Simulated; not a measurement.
Set up this calculation, as the native input.

| Property | Result |
| --- | --- |
| Task | single point |
| Functional | PBE |
| Potentials or basis | all-electron LAPW, scalar-relativistic |
| Cutoff | 254 eV (chosen from the basis error) |
| Basis error allowed | 0.001 eV/atom |
| k mesh | 6 × 6 × 6 |
| Occupations | gaussian, width 0.05 eV |
| Spin | collinear spin, ferromagnetic start |
| Starting moments | [2.0, 0.0] μB |
| Fixed moment | 2 μB |
| Hubbard terms | Cu d U = 5 eV |

Crystal: CuS.

```
Cu S
1.0
     0.00000    2.81893    2.81893
     2.81893    0.00000    2.81893
     2.81893    2.81893    0.00000
Cu S
1 1
Direct
  0.00000 0.00000 0.00000
  0.25000 0.25000 0.25000
```

Measurements of this composition are mostly on another form, of space group No. 194.

The input as run:

input.yaml

```yaml
crystal:
  lattice:
    - [0.0, 2.81892585, 2.81892585]
    - [2.81892585, 0.0, 2.81892585]
    - [2.81892585, 2.81892585, 0.0]
  atoms:
    - { symbol: Cu, position: [0.0, 0.0, 0.0], spin: 2.0 }
    - { symbol: S, position: [0.25, 0.25, 0.25] }
kpoints:
  mp_grid: { grid: [6, 6, 6] }
scf:
  occupations: { method: gaussian, width: 0.05 }
hamiltonian:
  xc: pbe
  pseudopotentials: { kind: all_electron, lapw: { basis_error: 0.001 } }
  hubbard:
    sites: [{ species: Cu, l: d, u_eff: 5 }]
    double_counting: fll
    projectors: ortho-atomic
magnetization:
  spin_polarized: true
  initial_magnetization: 2.0
  spin_locking: { lock_magnetization: hard }
output:
  forces: true
  stress: true
  eigenvalues: true
  hubbard: {}
```

Potentials or basis: all-electron LAPW, scalar-relativistic.

Command:

```sh
$ dft run input.yaml --threads 1 --pin off --max-ram 3072MiB --backend cpu --events-out ev --progress --plain --runs-dir out
```

It gave:

The pressure is -1.7 GPa. The absolute moment is 2.00 μB per cell. The site moments are Cu +0.60; S +0.82 μB.

Caveat: U is the effective U less J, on atomic orbitals that reach past the spheres; the total moment is fixed, so each spin has its own Fermi level.

Wall time 17 s on 1 thread of Arm Neoverse V2, on a shared host, peak memory 0.3 GiB.
